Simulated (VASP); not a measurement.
The system is Bi3SbO3.

```
Sb Bi O
1.0
     3.67706    0.00000    0.00000
     0.00000    3.72497    0.00000
     0.00000    0.00000    9.15373
Sb Bi O
1 3 3
Direct
  0.00000 0.00000 0.50000
  0.00000 0.00000 0.00000
  0.50000 0.50000 0.26700
  0.50000 0.50000 0.73300
  0.50000 0.50000 0.00000
  0.00000 0.00000 0.32630
  0.00000 0.00000 0.67370
```

The cell was built by a generator and needn't be a form met in nature.

```yaml
Program: VASP 6.6.1
Task: relaxation of cell and atoms
Functional: PBE
Potentials_or_basis: VASP PAW PBE potentials, release 64 (Sb, Bi_d, O)
Cutoff: 520 eV
k_mesh: 4 × 4 × 2
Occupations: gaussian, width 0.15 eV
Spin: no spin polarisation
```

At the start: pressure 39.7 GPa; volume 17.91 Å³/atom.

**Question.** How do energy, volume and symmetry change on relaxing?

**Answer.** Over 23 steps the energy falls by 1531.2 meV/atom and the volume is 19.21 Å³/atom (+7.3 %); space group P4/mmm (No. 123, to 0.05 Å).

The path:
```csv
step,energy change (eV),largest force (eV/Å),pressure (GPa),volume (Å³)
1,0.0000,21.3692,39.70,125.38
2,200.9714,0.9635,-7.84,212.66
3,39.4030,0.0782,-4.56,196.94
4,-4.4368,0.6639,-16.94,189.88
5,-7.7003,0.5507,-8.59,156.67
6,-8.5045,0.9844,-0.39,142.41
7,-9.3115,0.7761,-6.24,148.02
8,-9.3354,0.9186,-5.12,145.86
9,-9.3356,0.9723,-4.77,145.13
10,-9.3339,1.0065,-4.33,144.73
11,-9.5364,1.0289,1.39,135.15
12,-9.5367,1.0305,1.62,134.61
13,-9.6683,1.0035,1.37,134.76
14,-10.0601,1.0615,0.09,135.15
15,-10.6706,0.3316,-0.78,135.71
16,-10.6710,0.0653,-0.90,135.66
17,-10.6739,0.1996,-0.79,135.69
18,-10.6255,0.2373,2.97,131.37
19,-10.7104,0.2232,0.57,133.95
20,-10.7041,0.0593,-1.53,136.69
21,-10.7166,0.1036,-0.50,135.04
22,-10.7165,0.0562,0.39,133.90
23,-10.7186,0.0672,0.05,134.50
```

Final structure:
```xyz
7
Lattice="3.4817 0.0000 0.0000 0.0000 3.4723 0.0000 0.0000 0.0000 11.1258" Properties=species:S:1:pos:R:3 pbc="T T T"
Sb    0.0000    0.0000    5.5629
Bi    0.0000    0.0000    0.0000
Bi    1.7408    1.7362    3.1514
Bi    1.7408    1.7362    7.9744
O     1.7408    1.7362    0.0000
O     0.0000    0.0000    2.3977
O     0.0000    0.0000    8.7281
```

Caveat: the k mesh is coarse (spacing up to 0.43 Å⁻¹), so the values aren't converged.

Run time: the PBE cell relaxation behind this (7 atoms in its input) took 27 min (wall time) on one MPI rank of AMD EPYC 7R13 (Zen 3). The command was `mpirun -np 1 vasp_std > vasp.out`. The host was shared with other jobs.
